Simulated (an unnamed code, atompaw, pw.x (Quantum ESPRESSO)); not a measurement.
# V: does the PAW (atompaw) potential hold in the solid?

V (Z = 23), PAW, made with atompaw 4.2.0.5 (PBE, scalar-relativistic). Core [Ar], reference 3d3 4s2 4p0. Waves: 4s (bound): rc 2.45 bohr; 4s channel at 0.15 Ry: rc 2.45 bohr; 4p (bound, empty): rc 3.00 bohr; 4p channel at 0.45 Ry: rc 3.00 bohr; 3d (bound): rc 1.75 bohr; 3d channel at 0.5 Ry: rc 1.75 bohr. Local part: bessel scheme, radius 2.05 bohr. Core correction: smooth core density matched at 2.25 bohr. Augmentation charge: besselshape compensation charge, radius 2.55 bohr; PAW radius 3.00 bohr; waves and projectors: custom rrkj gramschmidtortho.

Atomic tests: cutoffs needed: 35 Ry and 50 Ry (the cutoffs (Ry, on a coarse ladder) from which the occupation-weighted sum of valence levels, in a spherical-Bessel basis at the reference potential, stays within 10 and 1 mRy of its value at 400 Ry); ghost test: no extra level below or beside the all-electron valence levels (s, p, d, f tested) (spherical-Bessel basis up to 400 Ry, 20 bohr box); lowest eigenvalue of the overlap operator: 0.48 (s channel).

Crystal test: fcc V in pw.x 7.5, no spin, 15³ k-points, Fermi–Dirac smearing 0.01 Ry, cutoffs 60/600 Ry. The reference is all-electron LAPW (unnamed code) with the same functional, mesh and smearing; V0 and B0 come from Birch–Murnaghan fits to the pressures at five volumes. Errors are pseudo minus all-electron; Δ is the rms difference of the E(V) curves that follow from these fits, minima aligned, over ±6 % about the mean V0. Mesh and smearing are coarse, so the numbers serve the comparison and aren't converged zero-temperature values; the lattice is a test structure that the element need not adopt.

```
V (Å³/atom)  P all-electron (GPa)  P pseudo (GPa)
     13.271                  9.40           11.31
     13.620                  4.23            5.79
     13.969                 -0.35            0.91
     14.318                 -4.40           -3.38
     14.667                 -7.98           -7.17
```

All-electron: a0 = 3.820 Å (V0 = 13.94 Å³/atom), B0 = 173.4 GPa.

Pseudopotential: mean pressure error (GPa): +1.31; a0 (Å): 3.829; a0 error (%): +0.24; B0 error (%): +3.3; Δ (meV/atom): 4.0. The largest radius (3.00 bohr) exceeds half the bond length (2.55 bohr), so the spheres overlap, which is one possible source of error among others.

Q: At the middle volume, how do free energy and pressure move when the wave cutoff is lowered (ecutrho held at 600 Ry)?

A:

```csv
cutoff (Ry),shift of F (meV/atom),shift of P (GPa)
27,+313.0,-24.65
36,+19.7,-0.10
48,+9.2,-0.49
```

Input at the middle volume:

```
&control
  calculation='scf', prefix='x', pseudo_dir='./', outdir='./tmp', tstress=.true., disk_io='none'
/
&system
  ibrav=0, nat=1, ntyp=1, ecutwfc=60, ecutrho=600, nbnd=9,
  occupations='smearing', smearing='fd', degauss=0.01
/
&electrons
  conv_thr=1e-09, mixing_beta=0.4, electron_maxstep=70
/
ATOMIC_SPECIES
V 1.0 V.UPF
CELL_PARAMETERS angstrom
  0.00000000 1.91151821 1.91151821
  1.91151821 0.00000000 1.91151821
  1.91151821 1.91151821 0.00000000
ATOMIC_POSITIONS crystal
V 0.0000 0.0000 0.0000
K_POINTS automatic
15 15 15 0 0 0
```

```bash
pw.x < V.scf.in > V.scf.out
```

Lines of the output:

```
Message from routine setup:
     using ibrav=0 with symmetry is DISCOURAGED, use correct ibrav instead
     lattice parameter (alat)  =       5.1085  a.u.
     unit-cell volume          =      94.2675 (a.u.)^3
     number of electrons       =         5.00
     number of Kohn-Sham states=            9
     kinetic-energy cutoff     =      60.0000  Ry
     charge density cutoff     =     600.0000  Ry
     scf convergence threshold =      1.0E-09
     Exchange-correlation= SLA PW PBX PBC
     number of k points=   120  Fermi-Dirac smearing, width (Ry)=  0.0100
     iteration #  1     ecut=    60.00 Ry     beta= 0.40
     total energy              =     -97.60963087 Ry
     estimated scf accuracy    <       0.05947914 Ry
     iteration #  2     ecut=    60.00 Ry     beta= 0.40
     total energy              =     -97.61547638 Ry
     estimated scf accuracy    <       0.00185449 Ry
     iteration #  3     ecut=    60.00 Ry     beta= 0.40
     total energy              =     -97.61451983 Ry
     estimated scf accuracy    <       0.00049026 Ry
     iteration #  4     ecut=    60.00 Ry     beta= 0.40
     total energy              =     -97.61454418 Ry
     estimated scf accuracy    <       0.00000163 Ry
     iteration #  5     ecut=    60.00 Ry     beta= 0.40
     total energy              =     -97.61454494 Ry
     estimated scf accuracy    <       0.00000054 Ry
     iteration #  6     ecut=    60.00 Ry     beta= 0.40
     total energy              =     -97.61454499 Ry
     estimated scf accuracy    <       0.00000001 Ry
     iteration #  7     ecut=    60.00 Ry     beta= 0.40
     the Fermi energy is    11.2692 ev
!    total energy              =     -97.61454499 Ry
     estimated scf accuracy    <          1.8E-10 Ry
     smearing contrib. (-TS)   =      -0.00786644 Ry
     The total energy is F=E-TS. E is the sum of the following terms:
     one-electron contribution =       7.85262107 Ry
     hartree contribution      =       0.41620946 Ry
     xc contribution           =      -4.66014648 Ry
     ewald contribution        =     -15.86569063 Ry
     one-center paw contrib.   =     -85.34967197 Ry
     convergence has been achieved in   7 iterations
          total   stress  (Ry/bohr**3)                   (kbar)     P=        9.14
     Message from routine punch:
     Nothing written, as per user request (disk_io='none')
```

The run at the middle volume (120 k-points, 7 iterations) took about 7.6 s on one core of a shared host (Intel(R) Xeon(R) 6975P-C, 192 threads, 378 GiB, load 49).
